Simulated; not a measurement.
The elements of this relaxed trial crystal are hidden behind letters.

```
lattice vectors (Å)
   3.8189    0.0000    0.0000
   0.0000    3.8189    0.0000
   0.0000    0.0000    3.8189
fractional positions
X 0.0000 0.5000 0.0000
X 0.0000 0.0000 0.5000
X 0.5000 0.0000 0.0000
Z 0.5000 0.0000 0.5000
Z 0.5000 0.5000 0.0000
Z 0.0000 0.5000 0.5000
```

Level of theory: DFT PBE, scalar-relativistic, plane waves, PAW. Cutoff 420 eV, Γ-centred 10×10×10 mesh (6-atom cell), Gaussian smearing of 0.10 eV, collinear spin.

| Item | Value |
| --- | --- |
| Space group | Pm-3m (No. 221) |
| Conventional cell | a = 3.819 Å |
| Volume per atom | 9.28 Å³ |
| Density | 6.70 g/cm³ |
| Energy over the elements | −0.63 eV/atom |
| Gap on the 10×10×10 mesh of the 6-atom cell | 0 eV (a metal) |
| Net moment per atom | 0.75 μB |

Energies are uncorrected and count from the elements' standard states at the same level.

Question: X is a d-block element of period 4 and Z is a p-block element of period 2. Which elements are they?

Answer: X = Co, Z = O, so the formula is CoO. Density times volume gives a mean mass of 6.70 × 9.28/1.6605 = 37.4 u per atom, and this set has 37.5 u. Co has 4 O at 1.91 Å; O is surrounded by 4 Co at 1.91 Å. Other sets within the hints have nearly the same mass, so mass alone doesn't settle it; this one was computed.

In such compounds of Co a zero gap at this level may well be an artefact, since no Hubbard U is applied. The magnetic state reached may not be the lowest. Symmetry constrained the relaxation, so the result can be a saddle point.

Wall times with 6 atoms in the input, where recorded: PBE single point, 8.8 s; PBE cell relaxation (2 runs), 58 to 85 s each. They ran on one thread of Arm Neoverse V2. Launch command: `dft run input.yaml --threads 1 --pin off --max-ram 2560MiB --backend cpu --events-out ev --progress --plain --runs-dir out`. Each time covers all that its run computed. The hosts were shared, and the program was a development build.
